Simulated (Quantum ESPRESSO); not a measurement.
The system is TiTe.

```
CELL_PARAMETERS angstrom
4.86799 0.00000 0.00000
0.00000 4.86799 0.00000
0.00000 0.00000 6.06066
ATOMIC_POSITIONS crystal
Ti 0.00000 0.50000 0.00000
Ti 0.50000 0.00000 0.50000
Te 0.00000 0.00000 0.25000
Te 0.00000 0.00000 0.75000
```

The cell comes from a database or a generator and needn't be the stable form of this composition.

Base run:

```yaml
Program: Quantum ESPRESSO 7.5
Functional: revPBE
Potentials_or_basis: unnamed-code NC SR PBE
Cutoff: 1156 eV
Density_cutoff: 4626 eV
k_mesh: 4 × 4 × 3
Occupations: gaussian, width 0.05 eV
Spin: collinear spin, antiferromagnetic start
Starting_moments: "[2.0, -2.0, 0.0, 0.0] μB"
Hubbard_terms: Ti d U = 2 eV
```

Its results: band gap on the k mesh none (metal or under the smearing width); pressure 3.2 GPa; net moment 0.03 μB per cell; site moments Ti +1.76, -1.74; Te -0.00 μB.

Q: The run is repeated on the same cell with these changes: functional from revPBE to PW91. What comes out?

A: Band gap on the k mesh none (metal or under the smearing width); pressure 2.3 GPa; net moment 0.00 μB per cell; site moments Ti +1.74, -1.74; Te -0.00 μB.

PW91 binds more tightly than revPBE, so the same cell stands under less pressure.

Caveats: the potentials were made for another functional, which shifts forces and pressure; the U is typed as a test and isn't derived for this compound.

Wall-clock times with 4 atoms in the input: revPBE+U single point, 4.7 min; PW91+U single point, 5.4 min. They ran on 2 MPI ranks of Arm Neoverse V2. Launch command: `OMP_NUM_THREADS=1 mpirun -n 2 pw.x -nk 2 -in pw.in > pw.out`. Each time covers all that its run computed. The hosts were shared, so the times are rough.
